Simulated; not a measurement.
A plane-wave DFT run (scalar-relativistic PAW potentials unless the input names others): input and command.

```yaml
crystal:
  lattice:
    - [4.591846514, 0.0, 0.0]
    - [0.0, 4.591846514, 0.0]
    - [0.0, 0.0, 7.3202309736]
  atoms:
    - { symbol: Sr, position: [0.0, 0.5, 0.7231273304] }
    - { symbol: Sr, position: [0.5, 0.0, 0.2768726696] }
    - { symbol: H, position: [0.0, 0.5, 0.3963156433] }
    - { symbol: H, position: [0.5, 0.0, 0.6036843567] }
    - { symbol: H, position: [0.5, 0.5, 0.0] }
    - { symbol: I, position: [0.0, 0.0, 0.0] }
basis:
  ecutwfc: 420
kpoints:
  mp_grid: { grid: [6, 6, 4] }
hamiltonian:
  xc: pbe
scf:
  occupations: { method: gaussian, width: 0.02 }
  convergence: { dr2_threshold: 1.0e-16 }
  max_iter: 60
output:
  forces: true
  eigenvalues: true
  stress: true
relax:
  adjacent_minimum: "off"
  f_tol: 0.01
  max_steps: 80
  cell: { stress_tol: 0.05 }
```

```bash
dft run input.yaml --threads 1 --pin off --max-ram 2560MiB --backend cpu --events-out ev --progress --plain --runs-dir out
```

Abridged log:
```
Basis set: ecut = 420 eV, 3009 PW (Γ), exchange–correlation on 64×64×100 points (8 copies of the dense FFT grid, shifted against one another)
Bands: 26, of which v1, the nominal top of the filled ones, is band 20 counted from 1 (19 counted from 0)
Symmetry: 8 space group operations
k-points: 30 of 144 (time reversal used)
SCF iter   1: F=—  HF=-14651.296354 eV  |F-HF|=—  |Δ(HF+E_count)|=         —  Δρ=1.77e-3  dr2=1.51e-2  ethr=1.77e-3  ⟨swp⟩=13.6  Hψ=5358  notcnv=0
SCF iter   2: F=—  HF=-14651.297565 eV  |F-HF|=—  |Δ(HF+E_count)|=   1.21e-3  Δρ=1.06e-3  dr2=5.38e-3  ethr=3.77e-5  ⟨swp⟩=3.4  Hψ=1743  notcnv=0  defer=47
SCF iter   3: F=—  HF=-14651.298286 eV  |F-HF|=—  |Δ(HF+E_count)|=   7.21e-4  Δρ=2.99e-4  dr2=4.14e-4  ethr=1.35e-5  ⟨swp⟩=2.9  Hψ=1161  notcnv=0  defer=47
SCF iter   4: F=—  HF=-14651.298461 eV  |F-HF|=—  |Δ(HF+E_count)|=   1.74e-4  Δρ=9.60e-5  dr2=1.99e-5  ethr=1.03e-6  ⟨swp⟩=2.3  Hψ=1167  notcnv=0  defer=47
SCF iter   5: F=—  HF=-14651.298433 eV  |F-HF|=—  |Δ(HF+E_count)|=   2.80e-5  Δρ=3.56e-5  dr2=2.26e-6  ethr=4.98e-8  ⟨swp⟩=2.0  Hψ=1333  notcnv=0  defer=47
SCF iter   6: F=—  HF=-14651.298430 eV  |F-HF|=—  |Δ(HF+E_count)|=   2.84e-6  Δρ=1.13e-5  dr2=2.41e-7  ethr=5.64e-9  ⟨swp⟩=2.0  Hψ=1335  notcnv=0  defer=47
SCF iter   7: F=—  HF=-14651.298430 eV  |F-HF|=—  |Δ(HF+E_count)|=   2.54e-7  Δρ=2.93e-6  dr2=1.86e-8  ethr=6.03e-10  ⟨swp⟩=3.0  Hψ=1333  notcnv=0  defer=47
SCF iter   8: F=—  HF=-14651.298430 eV  |F-HF|=—  |Δ(HF+E_count)|=   1.04e-8  Δρ=9.47e-7  dr2=2.27e-9  ethr=4.64e-11  ⟨swp⟩=2.1  Hψ=1110  notcnv=0  defer=47
   ...
SCF iter   3: F=—  HF=-14651.298631 eV  |F-HF|=—  |Δ(HF+E_count)|=  1.56e-10  Δρ=8.57e-7  dr2=4.96e-10  ethr=3.17e-12  ⟨swp⟩=2.5  Hψ=1343  notcnv=0
SCF iter   4: F=—  HF=-14651.298631 eV  |F-HF|=—  |Δ(HF+E_count)|=  9.37e-10  Δρ=1.21e-7  dr2=1.15e-11  ethr=1.24e-12  ⟨swp⟩=2.0  Hψ=1380  notcnv=0
SCF iter   5: F=—  HF=-14651.298631 eV  |F-HF|=—  |Δ(HF+E_count)|=  3.46e-11  Δρ=5.22e-8  dr2=3.68e-12  ethr=2.87e-14 (applied; sched 1.00e-12)  ⟨swp⟩=2.6  Hψ=1111  notcnv=0
SCF iter   6: F=—  HF=-14651.298631 eV  |F-HF|=—  |Δ(HF+E_count)|=  1.82e-12  Δρ=2.22e-8  dr2=6.00e-13  ethr=9.20e-15 (applied; sched 1.00e-12)  ⟨swp⟩=2.2  Hψ=1141  notcnv=0
SCF iter   7: F=—  HF=-14651.298631 eV  |F-HF|=—  |Δ(HF+E_count)|=  5.46e-12  Δρ=9.82e-9  dr2=1.14e-13  ethr=1.50e-15 (applied; sched 1.00e-12)  ⟨swp⟩=2.2  Hψ=1213  notcnv=0
SCF iter   8: F=—  HF=-14651.298631 eV  |F-HF|=—  |Δ(HF+E_count)|=  3.64e-12  Δρ=3.41e-9  dr2=1.49e-14  ethr=2.85e-16 (applied; sched 1.00e-12)  ⟨swp⟩=2.5  Hψ=1432  notcnv=0
SCF iter   9: F=—  HF=-14651.298631 eV  |F-HF|=—  |Δ(HF+E_count)|=  3.64e-12  Δρ=1.83e-9  dr2=4.32e-15  ethr=3.72e-17 (applied; sched 1.00e-12)  ⟨swp⟩=2.9  Hψ=1260  notcnv=0
SCF iter  10: F=-14651.298631 eV  HF=-14651.298631 eV  |F-HF|=1.82e-12  |Δ(HF+E_count)|=  5.46e-12  Δρ=6.07e-11  dr2=8.53e-18  ethr=1.00e-12  ⟨swp⟩=2.0  Hψ=2696  notcnv=0
SCF 4 converged in 10 iterations: F = -14651.298631 eV  dr2 = 8.53e-18
SCF converged after 10 iterations
Free energy (F): -14651.298631 eV
Harris-Foulkes:  -14651.298631 eV  (|F-HF|=1.82e-12)
Internal energy: -14651.298631 eV  (E = F + TS)
E sigma→0 (E₀):  -14651.298631 eV
Fermi energy:    5.440156 eV
--- Forces (eV/Å), atoms counted from 1 ---
  atom   1  Sr     0.00000000     0.00000000     0.00762180
  atom   2  Sr     0.00000000     0.00000000    -0.00762180
  atom   3  H      0.00000000     0.00000000    -0.00571162
  atom   4  H      0.00000000     0.00000000     0.00571162
  atom   5  H      0.00000000     0.00000000     0.00000000
  atom   6  I      0.00000000     0.00000000     0.00000000
--- Stress (GPa, compression-positive) ---
       -0.024706       0.000000       0.000000
        0.000000      -0.024706       0.000000
        0.000000       0.000000       0.011985
  P = ⅓ Tr σ = -0.0125 GPa (-0.125 kbar)
--- Relaxed structure (3 steps of the walk, 2 accepted, 1 SCFs on fresh bases) ---
  F+E_penalty+E_count = -14651.29863135 eV   max|allowed force component| = 7.622e-3 eV/Å   (the final SCF, on the basis selected at the relaxed cell)
  cell:  # Å, volume = 154.2170 Å³
    - [4.59025045, 0.0, 0.0]
    - [0.0, 4.59025045, 0.0]
    - [0.0, 0.0, 7.31913035]
  atoms:
    - { symbol: Sr, position: [0.0, 0.5, 0.72252507] }
    - { symbol: Sr, position: [0.5, 0.0, 0.27747492] }
    - { symbol: H, position: [0.0, 0.5, 0.39541827] }
    - { symbol: H, position: [0.5, 0.0, 0.60458172] }
    - { symbol: H, position: [0.5, 0.5, 0.0] }
    - { symbol: I, position: [0.0, 0.0, 0.0] }
```

One setting here is needlessly strict: a threshold far tighter than needed (scf.convergence.dr2_threshold: not typed → 1e-16). It leaves the result as it was and can only cost iterations: the run converged in 53 SCF iterations over all its steps (reference: 26) with an energy at zero smearing within 0.01 meV/atom of the reference's, a relaxed volume of 25.70 Å³/atom, pressure -0.01 GPa, largest force 0.008 eV/Å, gap on the mesh 1.64 eV. A reference run from the same start on usual settings converged, and the end of its own relaxation has a relaxed volume of 25.70 Å³/atom, pressure -0.01 GPa, largest force 0.008 eV/Å, gap on the mesh 1.64 eV.

It took 60 s on 1 thread of Intel(R) Xeon(R) Platinum 8124M CPU @ 3.00GHz (Skylake/Cascade Lake) (shared host), peak memory 0.44 GiB.